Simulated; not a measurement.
**Mn started on an In site in zincblende InP, 64 atoms, charge −1**

Theory: DFT, PBEsol, PAW, plane waves.

Command:

```sh
dft run in.yaml --threads 8 --pin off --max-ram 118750MiB --runs-dir r --events-out ev --progress --plain --backend cuda --devices 0, --max-vram 170GiB
```

The input less its lattice and atoms (starting moments on atoms near the defect: 5 μB in all):

```yaml
crystal:
  symmetry: { detect: false }
kpoints:
  mp_grid: { grid: [1, 1, 1], shift: [0.25, 0.25, 0.25] }
hamiltonian:
  xc: pbesol
total_charge: -1
magnetization:
  spin_polarized: true
scf:
  occupations: { method: fermi_dirac, width: 0.01 }
relax:
  f_tol: 0.03
  max_steps: 80
  escape_saddle: false
  adjacent_minimum: "off"
output:
  forces: true
  eigenvalues: true
  populations: true
  charged_corrections: { epsilon: 12.5 }
```

Start:

```
In Mn P
1.0
    11.75602    0.00000    0.00000
     0.00000   11.75602    0.00000
     0.00000    0.00000   11.75602
In Mn P
31 1 32
Cartesian
  0.0328 0.0091 11.7230
  0.0156 11.7502 5.8848
  11.7205 5.8882 0.0064
  0.0341 5.8876 5.9065
  5.8879 0.0179 11.7467
  5.8429 11.7530 5.8841
  5.8806 5.8716 0.0240
  2.9412 2.8876 11.7208
  2.9661 2.9494 5.8773
  2.9559 8.8579 0.0054
  2.9329 8.8056 5.8845
  8.8106 2.9202 11.7434
  8.8202 2.9313 5.8764
  8.8223 8.8352 11.7040
  8.8193 8.7987 5.8635
  2.9469 11.7475 2.9301
  2.9199 0.0062 8.8218
  2.9337 5.8711 2.9789
  2.9365 5.8833 8.8343
  8.8348 0.0313 2.9187
  8.8166 11.7056 8.8048
  8.7845 5.9025 2.9060
  8.8227 5.8470 8.8530
  0.0065 2.9635 2.9472
  0.0186 2.9150 8.8454
  0.0244 8.8370 2.9159
  11.7424 8.7992 8.8140
  5.8691 2.9389 2.9394
  5.8749 2.9143 8.8034
  5.8798 8.8259 2.9590
  5.8822 8.8225 8.8059
  5.8542 5.8920 5.8880
  1.4461 1.4700 1.4576
  1.4784 1.4430 7.3390
  1.4283 7.3116 1.4692
  1.4909 7.3299 7.3270
  7.3549 1.4672 1.4613
  7.3267 1.4659 7.3435
  7.3451 7.3685 1.4749
  7.3463 7.3465 7.3629
  4.4065 4.4061 1.4345
  4.3844 4.3772 7.3513
  4.3877 10.3028 1.4440
  4.3881 10.3038 7.3706
  10.2640 4.4057 1.4768
  10.2772 4.4244 7.3363
  10.3268 10.2975 1.4720
  10.3091 10.3079 7.3390
  4.3947 1.4683 4.4076
  4.3870 1.4875 10.2873
  4.4059 7.3298 4.4034
  4.4203 7.3215 10.2881
  10.3138 1.4742 4.4478
  10.3219 1.4579 10.2796
  10.2855 7.3656 4.4059
  10.3113 7.3272 10.2691
  1.4547 4.4303 4.4162
  1.4527 4.4029 10.2688
  1.4470 10.3060 4.3827
  1.4775 10.2811 10.2884
  7.3327 4.4080 4.4346
  7.3588 4.4233 10.2659
  7.3344 10.2736 4.4013
  7.3437 10.2936 10.3268
```

Steps:

```
 step  energy less the first (eV)  largest force component (eV/Å)
start                       0.000                           0.748
    1                      -0.604                           0.230
    2                      -0.668                           0.039
    3                      -0.670                           0.010
```

A structure on the way, about -0.60 eV from the start:

```
In Mn P
1.0
    11.75602    0.00000    0.00000
     0.00000   11.75602    0.00000
     0.00000    0.00000   11.75602
In Mn P
31 1 32
Direct
  0.99916 0.00060 0.00007
  0.99938 0.99986 0.49992
  0.00037 0.50169 0.00146
  0.99947 0.49912 0.50054
  0.50061 0.99926 0.00091
  0.50066 0.00058 0.49940
  0.49842 0.49959 0.00137
  0.25183 0.25117 0.99976
  0.25522 0.25449 0.50390
  0.25115 0.74909 0.00089
  0.25368 0.74638 0.49720
  0.74891 0.25072 0.00056
  0.74677 0.25455 0.49587
  0.74825 0.74978 0.99953
  0.74630 0.74367 0.50085
  0.25049 0.99979 0.25167
  0.25038 0.00011 0.74777
  0.25370 0.50390 0.25390
  0.25267 0.49745 0.74828
  0.74952 0.99980 0.25013
  0.74927 0.99890 0.74768
  0.74693 0.49725 0.25379
  0.74524 0.50094 0.74630
  0.99980 0.25168 0.25059
  0.99961 0.25151 0.74955
  0.99972 0.74871 0.25019
  0.99823 0.74889 0.74888
  0.50424 0.25605 0.25475
  0.49792 0.25366 0.74541
  0.49958 0.74719 0.25375
  0.50323 0.74396 0.74431
  0.49940 0.50044 0.49931
  0.12600 0.12605 0.12550
  0.12467 0.12652 0.62318
  0.12771 0.62553 0.12505
  0.12525 0.62504 0.62498
  0.62333 0.12576 0.12626
  0.62599 0.12599 0.62422
  0.62514 0.62391 0.12537
  0.61885 0.61631 0.61695
  0.37411 0.37476 0.12819
  0.38233 0.38395 0.61959
  0.37628 0.87355 0.12691
  0.37615 0.87304 0.62377
  0.87419 0.37601 0.12482
  0.87372 0.37362 0.62513
  0.87324 0.87377 0.12401
  0.87269 0.87213 0.62221
  0.37568 0.12712 0.37423
  0.37693 0.12460 0.87447
  0.38245 0.62042 0.38087
  0.37467 0.62542 0.87396
  0.87376 0.12551 0.37460
  0.87246 0.12508 0.87359
  0.87491 0.62294 0.37471
  0.87243 0.62380 0.87429
  0.12741 0.37434 0.37542
  0.12434 0.37624 0.87620
  0.12546 0.87300 0.37650
  0.12470 0.87394 0.87413
  0.61918 0.38379 0.38165
  0.62335 0.37440 0.87477
  0.62553 0.87503 0.37533
  0.62294 0.87361 0.87233
```

End:

```xyz
64
Lattice="11.7560 0.0000 0.0000 0.0000 11.7560 0.0000 0.0000 0.0000 11.7560" Properties=species:S:1:pos:R:3 pbc="T T T"
In    0.0013    0.0019    0.0007
In   11.7551    0.0012    5.8841
In   11.7545    5.8850    0.0004
In   11.7558    5.8786    5.8795
In    5.8824    0.0005   11.7544
In    5.8774   11.7554    5.8775
In    5.8761    5.8785    0.0011
In    2.9494    2.9463    0.0046
In    2.9792    2.9775    5.9131
In    2.9455    8.8152   11.7545
In    2.9714    8.7857    5.8515
In    8.8155    2.9430   11.7536
In    8.7866    2.9708    5.8505
In    8.8113    8.8120   11.7496
In    8.7743    8.7710    5.9036
In    2.9474    0.0076    2.9479
In    2.9436   11.7534    8.8143
In    2.9760    5.9134    2.9771
In    2.9688    5.8525    8.7883
In    8.8148   11.7544    2.9437
In    8.8103   11.7518    8.8102
In    8.7851    5.8530    2.9698
In    8.7718    5.9034    8.7745
In    0.0087    2.9491    2.9466
In   11.7550    2.9444    8.8133
In   11.7553    8.8163    2.9437
In   11.7528    8.8121    8.8101
In    5.9156    2.9781    2.9767
In    5.8553    2.9717    8.7833
In    5.8547    8.7868    2.9698
In    5.9060    8.7709    8.7698
Mn    5.8576    5.8614    5.8605
P     1.4709    1.4703    1.4692
P     1.4763    1.4753    7.3432
P     1.4755    7.3446    1.4744
P     1.4765    7.3444    7.3438
P     7.3440    1.4745    1.4741
P     7.3448    1.4760    7.3421
P     7.3448    7.3445    1.4742
P     7.2434    7.2404    7.2405
P     4.4111    4.4114    1.4834
P     4.4910    4.4931    7.2773
P     4.4113   10.2832    1.4743
P     4.4076   10.2754    7.3438
P    10.2817    4.4110    1.4739
P    10.2754    4.4076    7.3443
P    10.2820   10.2822    1.4649
P    10.2711   10.2716    7.3346
P     4.4133    1.4838    4.4112
P     4.4120    1.4747   10.2789
P     4.4918    7.2769    4.4894
P     4.4083    7.3445   10.2751
P    10.2828    1.4748    4.4090
P    10.2827    1.4654   10.2806
P    10.2773    7.3436    4.4061
P    10.2718    7.3357   10.2695
P     1.4833    4.4124    4.4131
P     1.4729    4.4109   10.2830
P     1.4739   10.2830    4.4115
P     1.4659   10.2825   10.2826
P     7.2758    4.4932    4.4920
P     7.3437    4.4075   10.2775
P     7.3450   10.2760    4.4084
P     7.3340   10.2712   10.2701
```

The run converged.

Time: 6.4 s of wall time on one NVIDIA GB200 with 8 processor threads, on a host shared with other runs; peak host memory 2.2 GiB.

Problem. How much energy did the relaxation gain, and which atom moved most?

Solution. 0.67 eV in 3 steps, from a start with small random displacements; atom 40 (P) moved 0.19 Å, the median atom 0.04 Å (drift of the whole cell removed).

The moment started at 5 μB and ended at 5.0 μB; no other spin state is shown. The one k point has no symmetry partners, which can distort the end along one axis.
